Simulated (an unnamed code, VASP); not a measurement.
# TaSi26C27 (Ta_Si): VASP beside the unnamed code, part 2 of 2

Aim: how closely do two programs agree when they are given the same cell, functional and k mesh? The structure shown is the start of the unnamed-code relaxation below; VASP solves that cell, so the two are compared at the walk's first step.

VASP 6.6.1 and the unnamed code.

So far: Set-up; the unnamed code: relaxation, r2SCAN.

**3. VASP: single point, r2SCAN, start cell**

Level of this step: r2SCAN; plane waves and PAW (Si, C, Ta_pv) (VASP).

The same cell, functional and mesh now go to VASP, with its own data sets.

Lines of VASP's logs that name or quote its potential files are left out.

The input, INCAR:

```
SYSTEM = TaSi26C27
PREC = Accurate
ENCUT = 580
EDIFF = 1E-06
NELM = 120
ISMEAR = 0
SIGMA = 0.01
LREAL = Auto
ALGO = Normal
METAGGA = R2SCAN
LASPH = .TRUE.
NELECT = 222
NBANDS = 152
LORBIT = 11
LWAVE = .FALSE.
LCHARG = .FALSE.
ISIF = 2
ISYM = 0
GGA_COMPAT = .FALSE.
EFERMI = MIDGAP
LMIXTAU = .TRUE.
KPAR = 4
```

The input, POSCAR:

```
TaSi26C27
1.0
    0.0000000000      6.5348887282      6.5348887282
    6.5348887282      0.0000000000      6.5348887282
    6.5348887282      6.5348887282      0.0000000000
Si C Ta
26 27 1
Direct
    0.9947902709      0.0037914953      0.0035391574
    0.0047932721      0.9996894362      0.3346571902
    0.0023556637      0.0044995410      0.6610883796
    0.0061036999      0.3325433822      0.9955341244
    0.9949533188      0.3336561020      0.3389975854
    0.0029330262      0.3372824070      0.6609166857
    0.9976094467      0.6664919911      0.9963073587
    0.9967088192      0.6665000249      0.3396286597
    0.9986195633      0.6641718292      0.6639727439
    0.3334267943      0.9939351683      0.0015853369
    0.3313698351      0.9974229094      0.3399473338
    0.3291203706      0.0062180095      0.6654198994
    0.3362465822      0.3282703179      0.9977499234
    0.3267097710      0.3353673017      0.3356427464
    0.3352985936      0.3267140557      0.6688643345
    0.3355419030      0.6635156588      0.0051237292
    0.3396024159      0.6627970544      0.3313006679
    0.6725448103      0.9986822270      0.0001543255
    0.6630527588      0.0003006937      0.3394565833
    0.6670097505      0.0011584742      0.6712052312
    0.6690999926      0.3345818255      0.0028646241
    0.6636852103      0.3375746844      0.3366320517
    0.6674830562      0.3288046039      0.6724263691
    0.6665442491      0.6622281847      0.0060503708
    0.6682272157      0.6720826754      0.3287410986
    0.6721420490      0.6618860213      0.6679725825
    0.0808641160      0.0849515612      0.0787857332
    0.0783523670      0.0830343136      0.4161679124
    0.0874592550      0.0853703136      0.7499499538
    0.0876705823      0.4148923743      0.0779715648
    0.0841353270      0.4106274967      0.4173214133
    0.0898202746      0.4141000119      0.7490861289
    0.0857168382      0.7526988147      0.0848332731
    0.0877115164      0.7530593411      0.4118625599
    0.0849215684      0.7464739191      0.7555355883
    0.4138221954      0.0852745966      0.0885950816
    0.4120644761      0.0863554872      0.4137838627
    0.4137695548      0.0798194157      0.7561423316
    0.4229513485      0.4131283810      0.0831333206
    0.4192623798      0.4113632400      0.4211836061
    0.4151240538      0.4232163109      0.7481003431
    0.4205933895      0.7522727937      0.0832944557
    0.4132686282      0.7541406908      0.4201406656
    0.4166975312      0.7479357650      0.7459072683
    0.7454855320      0.0877066196      0.0864882362
    0.7536850595      0.0872134207      0.4120807732
    0.7553047504      0.0795005885      0.7519685039
    0.7492694526      0.4231148555      0.0802716805
    0.7553319123      0.4155568844      0.4177152991
    0.7544963204      0.4196786838      0.7469757639
    0.7500295267      0.7438540581      0.0874070736
    0.7553358910      0.7449145965      0.4150961268
    0.7557155455      0.7478257402      0.7509566274
    0.3285496646      0.6641073292      0.6693017558
```

The input, KPOINTS:

```
Points of the shifted mesh
8
Reciprocal
 0.2500000000  0.2500000000  0.2500000000 1
 0.2500000000  0.2500000000  0.7500000000 1
 0.2500000000  0.7500000000  0.2500000000 1
 0.2500000000  0.7500000000  0.7500000000 1
 0.7500000000  0.2500000000  0.2500000000 1
 0.7500000000  0.2500000000  0.7500000000 1
 0.7500000000  0.7500000000  0.2500000000 1
 0.7500000000  0.7500000000  0.7500000000 1
```

PAW data sets: Si, C and Ta_pv (PBE family, release 64).

On the command line:

```sh
$ mpirun -np 8 vasp_std
```

Numbers of over 12 decimals in the logs are rounded to 6 here.

The program printed:

```text
[banner, memory and clock lines left out]
running    8 mpi-ranks, on    1 nodes
[...]
|                                                                             |
|           W    W    AA    RRRRR   N    N  II  N    N   GGGG   !!!           |
|           W    W   A  A   R    R  NN   N  II  NN   N  G    G  !!!           |
|           W    W  A    A  R    R  N N  N  II  N N  N  G       !!!           |
|           W WW W  AAAAAA  RRRRR   N  N N  II  N  N N  G  GGG   !            |
|           WW  WW  A    A  R   R   N   NN  II  N   NN  G    G                |
|           W    W  A    A  R    R  N    N  II  N    N   GGGG   !!!           |
|                                                                             |
|     For optimal performance we recommend to set                             |
|       NCORE = 2 up to number-of-cores-per-socket                            |
|     NCORE specifies how many cores store one orbital (NPAR=cpu/NCORE).      |
|     This setting can greatly improve the performance of VASP for DFT.       |
[...]
DAV:   5    -0.649932667786E+03   -0.48684E-01   -0.48632E-01  2960   0.162E+00BRMIX: very serious problems
 the old and the new charge density differ
 old charge density:   223.00000 new  222.00000
BRMIX: very serious problems
 the old and the new charge density differ
 old charge density:   223.00000 new  222.00000
BRMIX: very serious problems
 the old and the new charge density differ
 old charge density:   223.00000 new  222.00000
BRMIX: very serious problems
 the old and the new charge density differ
 old charge density:   223.00000 new  222.00000
    0.603E+01
DAV:   6    -0.584702988839E+03    0.65230E+02   -0.15682E+02  2800   0.249E+01    0.304E+01
DAV:   7    -0.555965095889E+03    0.28738E+02   -0.11635E+01  2768   0.855E+00    0.117E+01
DAV:   8    -0.561791006406E+03   -0.58259E+01   -0.14020E+01  2744   0.898E+00    0.624E+00
DAV:   9    -0.563548937444E+03   -0.17579E+01   -0.30045E+00  2720   0.513E+00    0.241E+00
[...]
DAV:  22    -0.564957266064E+03   -0.77734E-05   -0.73331E-06  2768   0.730E-03    0.641E-03
DAV:  23    -0.564957267452E+03   -0.13878E-05   -0.11116E-06  1408   0.348E-03    0.383E-03
DAV:  24    -0.564957267669E+03   -0.21711E-06   -0.34599E-07  1408   0.151E-03
   1 F= -.56495727E+03 E0= -.56495727E+03  d E =0.000000E+00
```

OUTCAR, selected parts (step 3):

```text
  Total        7.4818288      7.0735380      7.9216964     -4.9900529     -0.2456991     -0.8425233
  in kB       21.4770071     20.3049856     22.7396716    -14.3242255     -0.7052929     -2.4185103
  external PRESSURE =      21.5072214 kB  Pullay stress =       0.0000000 kB

 POSITION                                       TOTAL-FORCE (eV/Angst)
 -----------------------------------------------------------------------------------
      0.04790      6.52397      6.52562        -0.839871      0.093938     -0.096357
      8.71981      2.21827      6.56418        -0.740853     -2.001237     -0.579118
      4.34954      4.33553      0.04480         0.500679      0.910267     -0.321945
      8.67884      6.54559      2.21302         0.677114     -0.197267     -0.821548
      4.39572      8.71722      8.68231        -1.785683     -0.383841      0.959376
      6.52312      4.33818      2.22327         0.203203      1.000166     -0.840290
     10.86621     13.03002     10.87472         1.103254      2.078434     -0.132415
      6.57494      8.73282     10.86888        -1.494086     -0.263376      1.131469
      8.67928     10.86486     10.86616        -0.025104      0.766837      0.831507
      6.50562      2.18927      8.67416         1.655393     -0.194629      0.636573
      8.73957      4.38698      8.68351         0.060717     -1.648223      0.848895
      4.38908      6.49921      2.19140        -0.817669      0.628224      0.006392
      8.66539      8.71752      4.34254         1.554416      0.560834      0.159121
      4.38498      4.32840      4.32660        -1.174684      0.553709      0.936120
[...]
-----------------------------------------------------------------------------------
    total drift:                                0.002264      0.000125      0.018688

  FREE ENERGIE OF THE ION-ELECTRON SYSTEM (eV)
  ---------------------------------------------------
  free  energy   TOTEN  =      -564.9572676689 eV

  energy  without entropy=     -564.9572676689  energy(sigma->0) =     -564.95726767

[... 1 further part left out ...]
```

The run ends at a pressure of 2.15 GPa, with forces up to 8.6 eV/Å.

**4. Comparison**

Known differences besides the potentials themselves: VASP keeps PBE cores, the unnamed code makes them for the functional; fixed occupations in the unnamed code, narrow Gaussian smearing in VASP; the cutoff is 500 eV in the unnamed code and 580 eV in VASP (PREC = Accurate, projectors in real space). Total energies have different zeros and are not compared.

Forces on 7 of the 54 atoms, those with the largest forces and the largest differences (eV/Å; atoms numbered as in POSCAR):

| atom | unnamed code x, y, z | VASP x, y, z |
| --- | --- | --- |
| Si2 | -0.746, -2.011, -0.586 | -0.741, -2.001, -0.579 |
| Si7 | 1.104, 2.092, -0.131 | 1.103, 2.078, -0.132 |
| C35 | 3.330, -5.131, -3.126 | 3.432, -5.215, -3.223 |
| C41 | -5.207, 4.829, -4.534 | -5.310, 4.940, -4.637 |
| C43 | -4.021, -2.533, 2.821 | -4.096, -2.616, 2.911 |
| C44 | 3.450, 3.465, 3.288 | 3.531, 3.550, 3.375 |
| Ta54 | 0.587, -0.197, 2.331 | 0.586, -0.212, 2.355 |

The forces differ by 26 meV/Å r.m.s., which is 1.9 % of the r.m.s. force of 1.347 eV/Å (both taken over all components). The cell carries a charge of +1 e against a uniform background, so its pressure also hangs on how the neutralising background is counted, and in a defect's cell a gap may be the spacing between its levels.

**5. Results**

```yaml
r_m_s_force_difference_single_point_r2scan_start_cell: 1.9 % of the r.m.s. force
```

In words: The r.m.s. force difference is 1.9 % of the r.m.s. force (single point, r2SCAN, start cell), within the 3 % picked in this series as the mark of a large difference. The data sets hold unlike numbers of valence electrons (224 in the unnamed code and 222 in VASP), so part of the differences may come from the potentials. VASP runs on this material, other cells and data sets included, that failed, so that no pair exists: single point, r2SCAN (timeout). Such differences can come from data sets, numerical settings and the points named under the comparisons, not from the functional's error against experiment.

[Lines on the potential files, build, host, timing and source positions are cut from VASP's logs without a mark.]

[Logs are printed without paths, hosts, clocks, repeated set-up lines and the standing remarks that a program may print on its own settings, such as how far it seeks lower states.]

[Hosts, paths, dates, database ids (printed as entryN), source tags and the programs' standing remarks are cut or masked in the printed files.]

[VASP runs that did not converge can be left out without a line of their own.]
